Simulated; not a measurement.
Elements on the sites of an ideal wurtzite lattice, at a guessed lattice constant:

```xyz
16
Lattice="0.0000 0.0000 -5.0925 3.1435 5.4447 0.0000 3.1435 -5.4447 0.0000" Properties=species:S:1:pos:R:3 pbc="T T T"
N     1.5718   -0.9074   -3.1675
N     3.1435   -3.6298   -3.1675
N     3.1435    1.8150   -3.1675
N     4.7153   -0.9074   -3.1675
N     3.1435   -1.8150   -0.6213
N     1.5718    0.9074   -0.6213
N     4.7153    0.9074   -0.6213
N     3.1435    3.6298   -0.6213
Al    3.1435   -3.6298    0.0000
Al    3.1435   -1.8150   -2.5463
Al    1.5718    0.9074   -2.5463
Al    4.7153    0.9074   -2.5463
Ga    1.5718   -0.9074    0.0000
Ga    3.1435    1.8150    0.0000
Ga    4.7153   -0.9074    0.0000
Ga    3.1435    3.6298   -2.5463
```

Cell and atoms were relaxed without symmetry on coarser meshes and computed once more. All numbers below come from DFT PBE, scalar-relativistic, plane waves, PAW.

Cutoff 420 eV; k points 4×4×4 on the computed 16-atom cell (Γ-centred); Gaussian smearing, width 0.02 eV; no spin polarisation.

The relaxation ran on 2×2×2 (shifted) k points with a smearing of 0.1 eV, from sites shaken by 0.02 Å.

Problem. What does the relaxation give?

Solution. A volume of 11.19 Å³/atom and a gap on the mesh of 2.77 eV. It lies 0.90 eV/atom below the elements' standard states (static lattices, no corrections for gases). The atoms leave their sites by 0.04 Å (root mean square) and 0.06 Å at most, and the cell stretches by up to 0.2 % at fixed volume.

```
N Al Ga
1.0
    -0.00018   -0.00036   -5.13679
     3.17735    5.48332    0.00049
     3.17735   -5.48332   -0.00027
N Al Ga
8 4 4
Direct
  0.61547 0.17451 0.33720
  0.62558 0.16606 0.83305
  0.61550 0.66164 0.33755
  0.61548 0.66194 0.82463
  0.12890 0.32897 0.67018
  0.12880 0.32928 0.15731
  0.12878 0.84177 0.66984
  0.11858 0.83339 0.16579
  0.00072 0.16629 0.83279
  0.50128 0.33200 0.66718
  0.50124 0.33188 0.16379
  0.50123 0.83542 0.66732
  0.99997 0.16906 0.33404
  0.99998 0.66515 0.33397
  0.99999 0.66507 0.83009
  0.50051 0.83292 0.16621
```

The final mesh leaves forces up to 0.05 eV/Å and stresses up to 0.5 GPa: the relaxation ran on a coarser mesh, so the cell's shape, its bonds and its energy belong partly to that mesh.

Cost: 2 runs of about 1.1 core-minutes in all (earlier runs that led there not counted), on Intel Xeon 6975P-C (Granite Rapids) (shared hosts).